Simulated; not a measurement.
## Competing defect configurations in β-Si3N4, charge +1

Calculated with an electronic-structure code (density functional theory, PAW, plane waves); no spin–orbit coupling unless a column names it. Supercell Si19N24, charge +1, a = 7.625 Å, b = 7.625 Å, c = 8.731 Å, α = 90.00°, β = 90.00°, γ = 120.00°, the single k point (¼, ¼, ¼) without its symmetry partners. All starts hold the same atoms, so total energies compare directly. Each was relaxed with PBEsol in a fixed cell; other functionals are single points on PBEsol atoms.

Starts (places in fractions of the cell):
- start 1: Si started in the widest void at (0.068, 0.075, 0.448)
- start 2: Si started at a second open point at (0.879, 0.486, 0.417)

Question: Which start is likely to end lowest, and by about how much?

Answer: PBEsol: start 1, by 3.92 eV over the next; HSE06: start 1, by 4.08 eV over the next.

```tsv
start	PBEsol energy above the lowest (eV)	HSE06 energy above the lowest (eV)	moment (μB; PBEsol, HSE06)	nearest atoms at the end (Å)
start 1	0.00	0.00	1.0; 1.0	N 2.50, N 2.52, N 2.52, N 2.53
start 2	3.92	4.08	1.0; 1.0	N 1.81, N 1.81, N 1.89, Si 2.31
```

The functionals agree on the lowest. By HSE06 the Boltzmann weight of the second against the lowest is about 3e-21 at 1000 K, before site counts and vibrations.

Nearest atoms count from the first placed atom, else from the first vacant site. Each end is a point of small forces, not tested as a minimum, and a lower structure may exist that no start reached.

Time and hardware: 4 timed runs behind this (inputs of 43 atoms) took 5.8 to 99 s of wall time each, on 7 to 8 threads of Arm Neoverse V2, plus one NVIDIA GB200 GPU for 2 of the runs. The hosts were shared, so the times are rough. The program was a development build.
